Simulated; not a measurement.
The calculation used an electronic-structure code, DFT PBE, scalar-relativistic, plane waves, PAW. Settings: cutoff 420 eV, Γ-centred meshes spaced at most about 0.3 Å⁻¹, and about 0.25 Å⁻¹ or finer for metals (2π included), Gaussian smearing. Spin is collinear in cells that carry moments; the others ran without spin or lost their moments.

Temperature and zero-point effects are left out.

Task: Order these relaxed structures of Mg₂NiSe₃ by energy, lowest first, with the energy over the lowest of them.
A.
(no moments)
```
Mg Ni Se
1.0
    -1.90367    1.90367    7.88728
     1.90367   -1.90367    7.88728
     1.90367    1.90367   -7.88728
Mg Ni Se
2 1 3
Direct
  0.66564 0.66564 0.00000
  0.33436 0.33436 0.00000
  0.00000 0.00000 0.00000
  0.50000 0.50000 0.00000
  0.84310 0.84310 0.00000
  0.15690 0.15690 0.00000
```

B.
(opposed moments near 0.8 μB)
```
Mg Ni Se
1.0
     3.83319    0.00000    0.00000
    -1.91660    3.31964    0.00000
     0.00000    0.00000   18.11139
Mg Ni Se
4 2 6
Direct
  0.00000 0.00000 0.58945
  0.00000 0.00000 0.23157
  0.00000 0.00000 0.76843
  0.00000 0.00000 0.41055
  0.00000 0.00000 0.07293
  0.00000 0.00000 0.92707
  0.33333 0.66667 0.67908
  0.33333 0.66667 0.00000
  0.33333 0.66667 0.32092
  0.66667 0.33333 0.85923
  0.66667 0.33333 0.14077
  0.66667 0.33333 0.50000
```

Result: B (0 meV/atom), A (66 meV/atom). Forms: B P-6m2; A I4/mmm. Counting Se atoms around Mg and Ni (those within 1.25 times the shortest such distance or 1.15 times the sum of covalent radii, 1.27 where that leaves under three): B has Mg 6, Ni 6; A has Mg 6, Ni 6. Both come from invented guesses.

No Hubbard U is applied to the 3d shell of Ni. Another magnetic order may lie lower. Cells relaxed within their symmetry can be saddle points. Some candidate types were left out of the draw beforehand, so a known form may be missing.
